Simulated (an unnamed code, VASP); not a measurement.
# YH3O3 in VASP and in the unnamed code

File INCAR:

```
SYSTEM = YH3O3
PREC = Accurate
ENCUT = 520
EDIFF = 1E-6
ISMEAR = -1
SIGMA = 0.1
LREAL = .False.
LASPH = .True.
NELM = 60
ALGO = Fast
ISIF = 2
LWAVE = .False.
LCHARG = .False.
GGA = PE
NBANDS = 45
```

The input KPOINTS:

```
regular mesh
0
Gamma
  5 5 7
  0 0 0
```

POSCAR

```
YH3O3
1.0
    6.3517700000      0.0000000000      0.0000000000
   -3.1758850000      5.5007990000      0.0000000000
    0.0000000000      0.0000000000      3.5953800000
O H Y
6 6 2
Direct
    0.3958000000      0.3116000000      0.2500000000
    0.0842000000      0.3958000000      0.7500000000
    0.6884000000      0.0842000000      0.2500000000
    0.6042000000      0.6884000000      0.7500000000
    0.9158000000      0.6042000000      0.2500000000
    0.3116000000      0.9158000000      0.7500000000
    0.2584560000      0.1436560000      0.2500000000
    0.1148000000      0.2584560000      0.7500000000
    0.8563440000      0.1148000000      0.2500000000
    0.7415440000      0.8563440000      0.7500000000
    0.8852000000      0.7415440000      0.2500000000
    0.1436560000      0.8852000000      0.7500000000
    0.3333300000      0.6666700000      0.2500000000
    0.6666600000      0.3333300000      0.7500000000
```

Input for the unnamed code:

```yaml
crystal:
  lattice:
    - [6.35177, 0.0, 0.0]
    - [-3.175885, 5.500799, 0.0]
    - [0.0, 0.0, 3.59538]
  atoms:
    - { symbol: O, position: [0.3958, 0.3116, 0.25] }
    - { symbol: O, position: [0.0842, 0.3958, 0.75] }
    - { symbol: O, position: [0.6884, 0.0842, 0.25] }
    - { symbol: O, position: [0.6042, 0.6884, 0.75] }
    - { symbol: O, position: [0.9158, 0.6042, 0.25] }
    - { symbol: O, position: [0.3116, 0.9158, 0.75] }
    - { symbol: H, position: [0.258456, 0.143656, 0.25] }
    - { symbol: H, position: [0.1148, 0.258456, 0.75] }
    - { symbol: H, position: [0.856344, 0.1148, 0.25] }
    - { symbol: H, position: [0.741544, 0.856344, 0.75] }
    - { symbol: H, position: [0.8852, 0.741544, 0.25] }
    - { symbol: H, position: [0.143656, 0.8852, 0.75] }
    - { symbol: "Y", position: [0.33333, 0.66667, 0.25] }
    - { symbol: "Y", position: [0.66666, 0.33333, 0.75] }
  symmetry: { tolerance: 0.0003 }
kpoints:
  mp_grid: { grid: [5, 5, 7], shift: [0, 0, 0] }
  band_path:
    path:
      - [0.0, 0.0, 0.0]
      - [0.5, 0.0, 0.0]
      - [0.33333333, 0.33333333, 0.0]
      - [0.0, 0.0, 0.0]
      - [0.0, 0.0, 0.5]
      - [0.5, 0.0, 0.5]
      - [0.33333333, 0.33333333, 0.5]
      - [0.0, 0.0, 0.5]
      - [0.5, 0.0, 0.5]
      - [0.5, 0.0, 0.0]
      - [0.33333333, 0.33333333, 0.5]
    npoints: 6
magnetization:
  spin_polarized: false
scf:
  occupations: { method: fermi_dirac }
  lower_state_search: "off"
  max_iter: 200
hamiltonian:
  pseudopotentials: { kind: paw }
  xc: pbe
basis:
  ecutwfc: 420
  fft_grid_basis: typed
output:
  forces: true
  stress: true
  eigenvalues: true
  bader: true
  populations: true
  elf: true
  write_potential: true
  volumetric_format: npy
  dos:
    e_range: [-12, 8]
    de: 0.05
    projected: { site_lists: { H: [H], O: [O], "Y": ["Y"] } }
checkpoint:
  read: saved_state
```

The cell was built by a generator and needn't be a form met in nature.

Alike in both runs: task single point; functional PBE; k mesh 5 × 5 × 7; no spin polarisation.

|  | VASP | unnamed code |
| --- | --- | --- |
| version | VASP 6.6.1 | unnamed code |
| potentials or method | VASP PAW PBE potentials, release 64 (O, H, Y_sv) | PAW plane waves |
| plane-wave cutoff (eV) | 520 | 420 |
| occupations | fermi-dirac, width 0.1 eV | fermi-dirac |
| valence electrons in the cell | 64 | 64 |

The unnamed code gave:

| Item | Value |
| --- | --- |
| pressure (GPa) | -3.1 |
| largest component of the traceless stress (GPa) | 1.72 |
| rms of the force components (eV/Å) | 0.348 |

Question: What did VASP give for the same quantities?

Answer: Pressure (GPa): -3.1; largest component of the traceless stress (GPa): 1.45; rms of the force components (eV/Å): 0.294.

Atom by atom the forces differ by 0.057 eV/Å (rms over components). The unnamed code warned: «structure_snapped_to_symmetry».

Caveats: an odd mesh through Γ misses points on the zone boundary, where band edges often lie. Expect the measured gap to be larger: semilocal functionals such as PBE lack the derivative discontinuity.
